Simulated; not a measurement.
**YbS (NiAs type): other levels of theory at one geometry**

The task here is to estimate one member of a computed series from the others.

Program: an electronic-structure code. Level of theory: DFT at several levels, plane waves, PAW. These are calculated values, not measurements.

2 further runs of the same task are left out: 2 that didn't finish. Runs told in other sessions of the task aren't counted.

## The structure to begin with

It takes space group P6_3/mmc (No. 194, hexagonal). Conventional cell: a = 3.916 Å, b = 3.916 Å, c = 6.810 Å, α = 90.00°, β = 90.00°, γ = 120.00°. Around Yb (site symmetry -3m) lie 6 S at 2.83 Å. S (site symmetry -6m2) has 6 Yb at 2.83 Å in its first shell of neighbours.

As a file:

```cif
data_structure
_symmetry_space_group_name_H-M 'P 1'
_symmetry_Int_Tables_number 1
_cell_length_a 3.9160
_cell_length_b 3.9160
_cell_length_c 6.8100
_cell_angle_alpha 90.000
_cell_angle_beta 90.000
_cell_angle_gamma 120.000
_cell_volume 90.44
loop_
_atom_site_label
_atom_site_type_symbol
_atom_site_fract_x
_atom_site_fract_y
_atom_site_fract_z
_atom_site_occupancy
Yb1 Yb 0.00000 0.00000 0.00000 1
Yb2 Yb 0.00000 0.00000 0.50000 1
S1 S 0.33333 0.66667 0.25000 1
S2 S 0.66667 0.33333 0.75000 1
```

This cell comes from an earlier session at PBE: 22.610 Å³/atom at 0.00 GPa, on a 10×10×6 mesh, no gap.

Levels to run: PBE+SOC; r²SCAN; PBEsol; LDA. Hardware: 2 threads of Arm Neoverse V2, shared host.

The first run:

The input, input.yaml:

```yaml
crystal:
  lattice:
    - [3.9159591462, 0.0, 0.0]
    - [-1.9579795731, 3.3913201008, 0.0]
    - [0.0, 0.0, 6.8100233667]
  atoms:
    - { symbol: Yb, position: [0.0, 0.0, 0.0] }
    - { symbol: Yb, position: [0.0, 0.0, 0.5] }
    - { symbol: S, position: [0.3333333333, 0.6666666667, 0.25] }
    - { symbol: S, position: [0.6666666667, 0.3333333333, 0.75] }
basis:
  ecutwfc: 420
  ecutrho_ratio: 4
kpoints:
  mp_grid: { grid: [10, 10, 6] }
hamiltonian:
  xc: pbe
scf:
  occupations: { method: gaussian, width: 0.05 }
output:
  forces: true
  stress: true
  eigenvalues: true
  populations: true
  hubbard: { sites: [{ species: Yb, l: f }] }
  dos: { projected: true, de: 0.02 }
  write_density: true
  write_potential: true
  elf: true
  volumetric_format: npy
magnetization:
  noncollinear: true
  spin_orbit: true
```

Run with:

```console
$ dft run input.yaml --threads 2 --pin off --max-ram 2662MiB --backend cpu --events-out ev --progress --plain --runs-dir out
```

Steps of the session up to this table: PBE+SOC; r²SCAN; PBEsol; LDA.

One of the session's tables, all rows but one given; the rest of the session is left out.

```
  level  pressure (GPa)
    PBE             0.0
    LDA            -6.1
 PBEsol            -3.6
PBE+SOC               ?
 r²SCAN            -0.9
```

Q: Estimate the row for PBE+SOC from the others.

As computed: pressure (GPa): -1.1. In the column «pressure (GPa)» it lies between PBEsol (-3.6) and r²SCAN (-0.9).

The pressure runs from -6.1 GPa (LDA) to 0.0 GPa (PBE); a negative pressure means that level wants a smaller cell, a positive one a larger cell. Total energies of different levels have different zeros and can't be compared.

Wall-clock times with 4 atoms in the input: PBEsol single point, 5.8 s; LDA single point, 5.9 s; r2SCAN single point, 20 s; PBE single point, 32 s; PBE single point with spin-orbit coupling, 60 s. They ran on 2 threads of Arm Neoverse V2. This isn't a like-for-like benchmark. The machines were shared, and the program was a development build.
